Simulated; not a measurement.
# K2S: a single-point run

Aim: a sound single-point run of K2S. The structure is shown as the input types it.

Computed with an electronic-structure code (density functional or hybrid calculation with the settings of its input, plane waves (as first typed), unless a step's input says otherwise).

3 further runs of the same task are left out: 1 for a known fault of the program, 2 that didn't finish.

### Step 1. Starting point

The structure is cubic, space group Fm-3m (No. 225). Conventional cell: a = 7.406 Å, b = 7.406 Å, c = 7.406 Å, α = 90.00°, β = 90.00°, γ = 90.00°. S (site symmetry m-3m) has 8 K at 3.21 Å as nearest neighbours. K (site symmetry -43m) is surrounded by 4 S at 3.21 Å.

As a file:

```cif
data_structure
_symmetry_space_group_name_H-M 'P 1'
_symmetry_Int_Tables_number 1
_cell_length_a 5.2365
_cell_length_b 5.2365
_cell_length_c 5.2365
_cell_angle_alpha 60.000
_cell_angle_beta 60.000
_cell_angle_gamma 60.000
_cell_volume 101.53
loop_
_atom_site_label
_atom_site_type_symbol
_atom_site_fract_x
_atom_site_fract_y
_atom_site_fract_z
_atom_site_occupancy
S1 S 0.00000 0.00000 0.00000 1
K1 K 0.25000 0.25000 0.25000 1
K2 K 0.75000 0.75000 0.75000 1
```

### Step 2. The run

Input file input.yaml:

```yaml
crystal:
  lattice:
    - [0.0, 3.7027568507, 3.7027568507]
    - [3.7027568507, 0.0, 3.7027568507]
    - [3.7027568507, 3.7027568507, 0.0]
  atoms:
    - { symbol: S, position: [0.0, 0.0, 0.0] }
    - { symbol: K, position: [0.25, 0.25, 0.25] }
    - { symbol: K, position: [0.75, 0.75, 0.75] }
kpoints:
  mp_grid: { grid: [4, 4, 4] }
hamiltonian:
  xc: pbe
scf:
  occupations: { method: fixed }
  n_extra_bands: 4
  max_iter: 55
output:
  forces: true
  stress: true
  eigenvalues: true
basis:
  ecutrho_ratio: 1
```

On the command line:

```console
$ dft run input.yaml --threads 4 --pin off --max-ram 3686MiB --backend cpu --events-out ev --progress --plain --runs-dir out
```

What happens when this is run?

The program finished normally, with warnings (cutoff below recommended). Its log warns: «basis.ecutrho_ratio = 1 (ecutrho = 420 eV) is below the records' recommended 1680 eV»

Look at the input: basis.ecutrho_ratio is 1. The grid or cutoff for the density and potential is too coarse for the wavefunction basis: a density holds Fourier components up to twice the waves' wavevector.

To check: delete basis.ecutrho_ratio (the default then holds).

Of two timed runs behind this (inputs of 3 atoms), the shorter took 2.3 s of wall time and the longer 2.8 s, on 4 threads (processor not recorded). For example: PBE single point, 2.8 s. The program was a development build.
